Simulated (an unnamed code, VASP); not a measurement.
**SrTe: VASP beside the unnamed code**

```
Sr Te
1.0
     0.00000    3.65965    3.65965
     3.65965    0.00000    3.65965
     3.65965    3.65965    0.00000
Sr Te
1 1
Cartesian
  0.0000 0.0000 0.0000
  1.8298 1.8298 1.8298
```

The cell comes from a database or a generator and needn't be the stable form of this composition.

Alike in both runs: task single point; functional PBE; k mesh 4 × 4 × 4; occupations gaussian, width 0.05 eV; no spin polarisation.

|  | VASP | unnamed code |
| --- | --- | --- |
| version | VASP 6.6.1 | unnamed code |
| potentials or method | VASP PAW PBE potentials, release 64 (Sr_sv, Te) | scalar-relativistic, plane waves, PAW |
| plane-wave cutoff (eV) | 520 | 420 |
| valence electrons in the cell | 16 | 26 |

|  | VASP | unnamed code | unnamed code less VASP |
| --- | --- | --- | --- |
| gap on the k mesh at the Fermi level (eV) | 2.88 | 2.88 | -0.002 |
| least direct gap on the mesh (eV) | 3.07 | 3.07 | -0.004 |
| pressure (GPa) | 1.5 | 1.5 | -0.08 |

The functional is the same, so the differences come from potentials, cutoffs and numerics. The two sets of potentials don't hold the same shells in valence.

Caveats: spin-orbit coupling is left out, which moves the levels of the heavy elements. PBE gaps usually lie below the measured ones, often by a third to a half. A k mesh can miss the band edges.
